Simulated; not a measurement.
# Kick test of a cell of CsSi

It was reached by relaxing an invented guess, and it needn't be the stable form of this composition.

Theory: DFT PBE, scalar-relativistic, plane waves, PAW. Plane waves to 420 eV, a k mesh through Γ of 10×10×12 on the computed 4-atom cell and Gaussian smearing (0.10 eV); no spin polarisation.

The cell below (4 atoms, space group Cmcm (No. 63)) is relaxed within its symmetry.

```
Cs Si
1.0
     2.87251   -6.87086    0.00000
     2.87251    6.87086    0.00000
     0.00000    0.00000    3.95828
Cs Si
2 2
Direct
  0.64956 0.35044 0.75000
  0.35044 0.64956 0.25000
  0.95282 0.04718 0.75000
  0.04718 0.95282 0.25000
```

For the test a repeat of it with 8 atoms (edges 5.75, 7.45, 7.92 Å) was strained at random (σ = 1.5 % a component), the atoms were moved at random (σ = 0.15 Å), and all was relaxed again on a coarse 4×4×4 mesh (in the run’s order of axes) with 0.20 eV smearing, with no symmetry imposed.

Task: What happens?

Result: It returns, within 1 meV/atom of the unmoved cell on that mesh and with the same symmetry when read at 0.1 Å (P1 at 0.01 Å, so small strains and shifts remain). So it is stable against the distortions that fit this cell and that this random move excites. Modes that don't fit the cell aren't tested.

Wall time of the runs, where recorded: PBE single point (8 atoms), 6.1 s; PBE cell relaxation (2 runs, 4 to 8 atoms), 56 to 76 s each. They ran on one thread of AMD EPYC 9R45 (Zen 5). Each time covers all that its run computed. The hosts were shared, so the times are rough. The program was a development build.
